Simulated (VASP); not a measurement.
# F₂: screened Coulomb integrals of an active space by constrained RPA: how much room the molecule needs

F₂, molecule in box, 2 atoms in the cell. PBE, constrained RPA for the effective Coulomb interaction; PAW potentials F_GW (PBE set).

| Room added around the molecule (Å) | Empty bands asked for | Screened Coulomb integral, mean over all pairs of target states (eV) | Bare Coulomb integral, mean over all pairs (eV) | Time (s) |
|---|---|---|---|---|
| 5 | 56 | 13.91 | 17.66 | 5.2 |
| 7 | 138 | 13.78 | 17.47 | 15 |
| 9 | 276 | 13.74 | 17.41 | 54 |
| 11 | 484 | 13.72 | 17.39 | 180 |

Limits: rows 2, 3, 4: bands 6 and 7 have equal energies, and equal levels are mixed arbitrarily, so single integrals with them aren't fixed.

## Input of the first row

INCAR.step1:
```
ENCUT = 490
PREC = Accurate
ISMEAR = -1
SIGMA = 0.02
LASPH = True
EDIFF = 1E-7
GGA = PE
ALGO = Normal
NELM = 150
LWAVE = True
LCHARG = False
```

INCAR.step2, as INCAR.step1 but for:
```
- NELM = 150
+ NELM = 40
+ NELMIN = 12
+ NBANDS = 63
+ LOPTICS = True
```

INCAR.step3:
```
ENCUT = 490
PREC = Accurate
ISMEAR = -1
SIGMA = 0.02
LASPH = True
GGA = PE
ALGO = CRPA
NBANDS = 64
ENCUTGW = 80
PRECFOCK = Fast
LOCALIZED_BASIS = BLOCH
LWAVE = False
LCHARG = False
NCRPA_BANDS = 6 7 8
NTARGET_STATES = 6 7 8
```

KPOINTS:
```
k-points
0
Gamma
  1 1 1
```

POSCAR:
```
F
1.0
    6.1700000000      0.0000000000      0.0000000000
    0.0000000000      5.4200000000      0.0000000000
    0.0000000000      0.0000000000      5.5900000000
F
2
Direct
    0.4053646600      0.5391881900      0.4472271900
    0.5946353400      0.4608118100      0.5527728100
```

Commands (each step's output is kept before the next begins):
```
cat potpaw_PBE.64/F_GW/POTCAR > POTCAR
cp INCAR.step1 INCAR
mpirun -np 8 vasp_std > vasp.out
cp INCAR.step2 INCAR
mpirun -np 8 vasp_std > vasp.out
cp INCAR.step3 INCAR
mpirun -np 8 vasp_std > vasp.out
```

VASP 6.6.1 took 5.2 s on 8 cores (Intel Xeon Platinum 8488C (Sapphire Rapids)), a shared host.
